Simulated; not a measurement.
Relaxing Mo₃Br

All numbers below come from an electronic-structure code, DFT PBE, scalar-relativistic, plane waves, PAW. Cutoff 420 eV, Γ-centred k mesh, Gaussian smearing, no spin polarisation in the final step.

Mo₃Br was placed on the Na3As structure type (P6_3/mmc, No. 194), with Br in place of As, Mo in place of Na, at a guessed volume.

```xyz
8
Lattice="4.8337 0.0000 0.0000 -2.4168 4.1861 0.0000 0.0000 0.0000 8.4446" Properties=species:S:1:pos:R:3 pbc="T T T"
Mo    0.0000    0.0000    2.1111
Mo    0.0000    0.0000    6.3334
Mo    0.0000    2.7907    4.9257
Mo    2.4168    1.3954    0.7034
Mo    0.0000    2.7907    7.7411
Mo    2.4168    1.3954    3.5189
Br    0.0000    2.7907    2.1111
Br    2.4168    1.3954    6.3334
```

Steps on the 6×6×2 mesh (8 atoms). 8 of 10 steps are shown, and the free energy counts from the last. Trial steps that were taken back and renewals of the plane-wave basis can be among the rows.

```
step  ΔF (meV/atom) V (Å³/atom) P (GPa) largest force component (eV/Å)
   1          401.0        21.36   -21.37                           0.457
   2          120.1        18.88   -12.21                           0.095
   3           25.4        17.20    -0.72                           0.669
   4           10.4        16.83     2.40                           0.547
   5            4.8        16.96     0.74                           0.277
   6            0.2        16.90     0.80                           0.111
   7           -0.6        16.93     0.26                           0.049
  10            0.0        16.95     0.01                           0.003
```

Steps on the 12×12×6 mesh (8 atoms). 5 of 6 steps are shown, and the free energy counts from the last.

```tsv
step	ΔF (meV/atom)	V (Å³/atom)	P (GPa)	largest force component (eV/Å)
1	4.3	16.95	-0.03	0.075
2	0.8	16.87	0.48	0.115
3	1.8	17.10	-1.87	0.124
4	0.0	16.91	0.05	0.004
6	0.0	16.91	-0.03	0.003
```

A final relaxation ran on a 12×12×6 mesh. The relaxed crystal, P6_3/mmc (No. 194):

```
Mo Br
1.0
     4.51648    0.00000    0.00000
    -2.25824    3.91138    0.00000
     0.00000    0.00000    7.65940
Mo Br
6 2
Cartesian
  0.0000 0.0000 1.9148
  0.0000 0.0000 5.7445
  0.0000 2.6076 4.3406
  2.2582 1.3038 0.5109
  0.0000 2.6076 7.1485
  2.2582 1.3038 3.3188
  0.0000 2.6076 1.9148
  2.2582 1.3038 5.7445
```

```yaml
Volume_per_atom: 16.91 Å³
Density: 9.03 g/cm³
Energy_over_the_elements: 1.25 eV/atom
Gap_on_the_12×12×6_mesh: 0 eV (a metal)
```

Formation energies are uncorrected and refer to the elements' standard structures at the same level.

The final run used a 12×12×6 mesh on its 8-atom cell and 0.10 eV smearing. For metals, differences of a few meV/atom aren't resolved.

A structure relaxed within its symmetry needn't be a true minimum.

Cost: 3 runs of about 7.4 core-minutes in all, on Arm Neoverse V1 (shared hosts).